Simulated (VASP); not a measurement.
# La₂O₃: relaxation of the atoms

La₂O₃, P1 (no. 1), 5 atoms in the cell. PBE; PAW potentials La, O (PBE set).

What the run is for: geometry.

## Input

INCAR:
```
ALGO = Normal ; EDIFF = 1E-7
EDIFFG = -0.002 ; EFERMI = MIDGAP
ENCUT = 640 ; GGA = PE
GGA_COMPAT = False ; IBRION = 2
ISIF = 2 ; ISMEAR = 0
KPAR = 8 ; LASPH = True
LCHARG = False ; LMAXMIX = 6
LREAL = False ; LWAVE = False
NELM = 200 ; NELMIN = 4
NSW = 120 ; PREC = Accurate
SIGMA = 0.03
```

KPOINTS:
```
Automatic mesh
0
Gamma
  7 7 4
  0 0 0
```

POSCAR:
```
La2O3
1.0
    3.9307778780      0.0000000000      0.0000000000
   -1.9653889390      3.4041534990      0.0000000000
    0.0000000000      0.0000000000      6.1119535200
La O
2 3
Direct
    0.3234840000      0.6590870000      0.2406040000
    0.6658460000      0.3338380000      0.7569030000
   -0.0052740000     -0.0103860000      0.0033910000
    0.3319820000      0.6662160000      0.6470970000
    0.6698960000      0.3432490000      0.3492590000
```

Commands:
```
cat potpaw_PBE.64/La/POTCAR potpaw_PBE.64/O/POTCAR > POTCAR
mpirun -np 8 vasp_std > vasp.out
```

## Result

- Ionic steps: 15
- SCF steps in all: 119

Ionic steps:

| Step | Energy (eV) | Largest force (eV/A) | SCF steps |
|---|---|---|---|
| 1 | -41.80064 | 0.5158 | 18 |
| 2 | -41.82287 | 0.2570 | 11 |
| 3 | -41.82441 | 0.2124 | 10 |
| 4 | -41.82824 | 0.0774 | 10 |
| 5 | -41.82873 | 0.0587 | 9 |
| 6 | -41.82916 | 0.0408 | 7 |
| 7 | -41.82948 | 0.0263 | 9 |
| 8 | -41.82957 | 0.0155 | 7 |
| 9 | -41.82960 | 0.0190 | 7 |
| 10 | -41.82964 | 0.0119 | 8 |
| 11 | -41.82964 | 0.0076 | 5 |
| 12 | -41.82964 | 0.0078 | 4 |
| 13 | -41.82965 | 0.0023 | 6 |
| 14 | -41.82965 | 0.0024 | 4 |
| 15 | -41.82965 | 0.0016 | 4 |

VASP 6.6.1 took 278 s on 8 cores (Intel Xeon Platinum 8488C (Sapphire Rapids)), a shared host.
